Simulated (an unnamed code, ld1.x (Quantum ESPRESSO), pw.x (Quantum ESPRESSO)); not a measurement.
## Equation-of-state test of one ultrasoft potential (iodine)

iodine, ultrasoft, made with ld1.x (Quantum ESPRESSO) 7.5 (PBE, scalar-relativistic). Core [Kr], reference 4d10 5s2 5p5. Waves: 5s (bound): rcut 1.50, rcutus 1.60 bohr; 5s channel at 2.95 Ry: rcut 1.50, rcutus 1.60 bohr; 5p (bound): rcut 2.05, rcutus 2.30 bohr; 5p channel at 0.05 Ry: rcut 2.05, rcutus 2.30 bohr; 4d (bound): rcut 1.40, rcutus 1.60 bohr; 4d channel at 0.75 Ry: rcut 1.40, rcutus 1.60 bohr. Local part: all-electron potential smoothed inside 1.85 bohr (lloc = -1). Core correction: Bessel-smoothed model core inside 1.45 bohr. Augmentation charge: PSQ, inside the norm-conserving radii.

Crystal test: diamond I in pw.x 7.5, no spin, 8³ k-points, Fermi–Dirac smearing 0.01 Ry, cutoffs 110/880 Ry. The reference is all-electron LAPW (unnamed code) with the same functional, mesh and smearing; V0 and B0 come from Birch–Murnaghan fits to the pressures at five volumes. Errors are pseudo minus all-electron; Δ is the rms difference of the E(V) curves that follow from these fits, minima aligned, over ±6 % about the mean V0. Mesh and smearing are coarse, so the numbers serve the comparison and aren't converged zero-temperature values; the lattice is a test structure that the element need not adopt.

All-electron: a0 = 7.907 Å (V0 = 61.80 Å³/atom), B0 = 9.8 GPa.

**Question.** How far does the potential miss the all-electron equation of state?

**Answer.** mean pressure error (GPa): +0.02; a0 (Å): 7.912; a0 error (%): +0.06; B0 error (%): -1.3; Δ (meV/atom): 0.3. Atomic configuration tests: 1 of 7 tests not solved or not reliable.

```json
{"V (Å³/atom)": "58.674", "P all-electron (GPa)": "0.59", "P pseudo (GPa)": "0.61"}
{"V (Å³/atom)": "60.218", "P all-electron (GPa)": "0.27", "P pseudo (GPa)": "0.29"}
{"V (Å³/atom)": "61.762", "P all-electron (GPa)": "0.01", "P pseudo (GPa)": "0.02"}
{"V (Å³/atom)": "63.306", "P all-electron (GPa)": "-0.22", "P pseudo (GPa)": "-0.20"}
{"V (Å³/atom)": "64.850", "P all-electron (GPa)": "-0.42", "P pseudo (GPa)": "-0.39"}
```

**Question.** At the middle volume, how do free energy and pressure move when the wave cutoff is lowered (ecutrho held at 880 Ry)?

**Answer.**

| cutoff (Ry) | shift of F (meV/atom) | shift of P (GPa) |
| --- | --- | --- |
| 50 | +165.3 | -0.32 |
| 66 | +30.7 | -0.50 |
| 88 | +10.8 | -0.08 |

Input at the middle volume:

```
&control
  calculation='scf', prefix='x', pseudo_dir='./', outdir='./tmp', tstress=.true., disk_io='none'
/
&system
  ibrav=0, nat=2, ntyp=1, ecutwfc=110, ecutrho=880, nbnd=27,
  occupations='smearing', smearing='fd', degauss=0.01
/
&electrons
  conv_thr=1e-09, mixing_beta=0.4, electron_maxstep=70
/
ATOMIC_SPECIES
I 1.0 I.UPF
CELL_PARAMETERS angstrom
  0.00000000 3.95282072 3.95282072
  3.95282072 0.00000000 3.95282072
  3.95282072 3.95282072 0.00000000
ATOMIC_POSITIONS crystal
I 0.0000 0.0000 0.0000
I 0.2500 0.2500 0.2500
K_POINTS automatic
8 8 8 0 0 0
```

```bash
pw.x < I.scf.in > I.scf.out
```

Lines of the output:

```
Message from routine setup:
     using ibrav=0 with symmetry is DISCOURAGED, use correct ibrav instead
     lattice parameter (alat)  =      10.5638  a.u.
     unit-cell volume          =     833.5813 (a.u.)^3
     number of electrons       =        34.00
     number of Kohn-Sham states=           27
     kinetic-energy cutoff     =     110.0000  Ry
     charge density cutoff     =     880.0000  Ry
     scf convergence threshold =      1.0E-09
     Exchange-correlation= PBE
     number of k points=    29  Fermi-Dirac smearing, width (Ry)=  0.0100
     iteration #  1     ecut=   110.00 Ry     beta= 0.40
     c_bands:  1 eigenvalues not converged
     total energy              =    -469.65005088 Ry
     estimated scf accuracy    <       0.00058619 Ry
     iteration #  2     ecut=   110.00 Ry     beta= 0.40
     total energy              =    -469.65010711 Ry
     estimated scf accuracy    <       0.00018312 Ry
     iteration #  3     ecut=   110.00 Ry     beta= 0.40
     total energy              =    -469.65012366 Ry
     estimated scf accuracy    <       0.00000456 Ry
     iteration #  4     ecut=   110.00 Ry     beta= 0.40
     total energy              =    -469.65012486 Ry
     estimated scf accuracy    <       0.00000026 Ry
     iteration #  5     ecut=   110.00 Ry     beta= 0.40
     total energy              =    -469.65012493 Ry
     estimated scf accuracy    <       0.00000005 Ry
     iteration #  6     ecut=   110.00 Ry     beta= 0.40
     total energy              =    -469.65012495 Ry
     estimated scf accuracy    <          3.4E-09 Ry
     iteration #  7     ecut=   110.00 Ry     beta= 0.40
     the Fermi energy is     1.7075 ev
!    total energy              =    -469.65012495 Ry
     estimated scf accuracy    <          4.1E-11 Ry
     smearing contrib. (-TS)   =      -0.01961649 Ry
     The total energy is F=E-TS. E is the sum of the following terms:
     one-electron contribution =    -373.91810981 Ry
     hartree contribution      =     186.08126917 Ry
     xc contribution           =     -73.38174900 Ry
     ewald contribution        =    -208.41191882 Ry
     convergence has been achieved in   7 iterations
          total   stress  (Ry/bohr**3)                   (kbar)     P=        0.23
     Message from routine punch:
     Nothing written, as per user request (disk_io='none')
```

The run at the middle volume (29 k-points, 7 iterations) took about 4.3 min on one core of a shared host (Neoverse-V1, 32 threads, 247 GiB, load 12).
